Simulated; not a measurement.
# How far is PAW off for ReSe2?

```
CELL_PARAMETERS angstrom
3.17596 0.00000 0.00000
-1.58798 2.75046 0.00000
0.00000 0.00000 7.74529
ATOMIC_POSITIONS crystal
Re 0.00000 0.00000 0.00000
Se 0.33333 0.66667 0.22975
Se 0.66667 0.33333 0.77025
```

Atom numbers follow the list: Re1, Se2, Se3.

The structure comes from a relaxation in the same program, started in the CdI2 type, and has space group P-3m1. Whether it is a known phase or the ground state wasn't checked.

Spin polarisation is left out, and whether a magnetic state lies lower isn't shown here.

Spin–orbit coupling is left out, though it moves levels of the heavy atoms by tenths of an eV or more.

Methods: DFT, PBE, PAW with the program's default frozen-core files, scalar-relativistic; DFT, PBE, all-electron PAW with datasets made for the crystal, scalar-relativistic; DFT, PBE, all-electron LAPW, scalar-relativistic.

For PAW: a Γ-centred 11×11×6 k mesh, Fermi–Dirac smearing of 0.05 eV, cutoff 420 eV, no spin polarisation. The crystal-made all-electron datasets (AE datasets) take a cutoff of 440 eV at this cell. LAPW targets a basis error of 1 meV/atom. The runs share mesh, smearing and spin set-up. Plane-wave (PAW) pressures include the program's estimate of the Pulay term.

Stress and pressure are positive in compression.

Spin–orbit coupling is left out, which moves gradients at and beside heavy atoms by some per cent and at worst by a factor of two.

In a metal, gradients converge slowly with the k mesh: the values move by tens of per cent from one mesh to another, at times in sign, so only the comparison on one mesh counts.

Levels count from the Fermi level.

```csv
quantity,PAW,AE datasets,LAPW
pressure (GPa),0.01,0.03,0.03
highest filled level at A (eV),-1.290,-1.289,-1.289
lowest empty level at A (eV),0.757,0.757,0.757
highest filled level at L (eV),-1.138,-1.138,-1.138
lowest empty level at L (eV),0.873,0.873,0.873
highest filled level at Γ (eV),-1.289,-1.289,-1.289
lowest empty level at Γ (eV),0.769,0.769,0.769
field gradient Vzz at Re1 (10²¹ V/m²),?,?,–
field gradient Vzz at Se2 (10²¹ V/m²),-7.24,-7.29,–
```

Task: Give the missing entry: row "field gradient Vzz at Re1 (10²¹ V/m²)", column "PAW".

Result: -10.67.

Task: What belongs in the row "field gradient Vzz at Re1 (10²¹ V/m²)", column "AE datasets"?

Result: -10.32.

Timing: 3 timed runs behind this (inputs of 3 atoms) took 15 to 36 s of wall time each, on one thread (processor not recorded). The program was a development build.
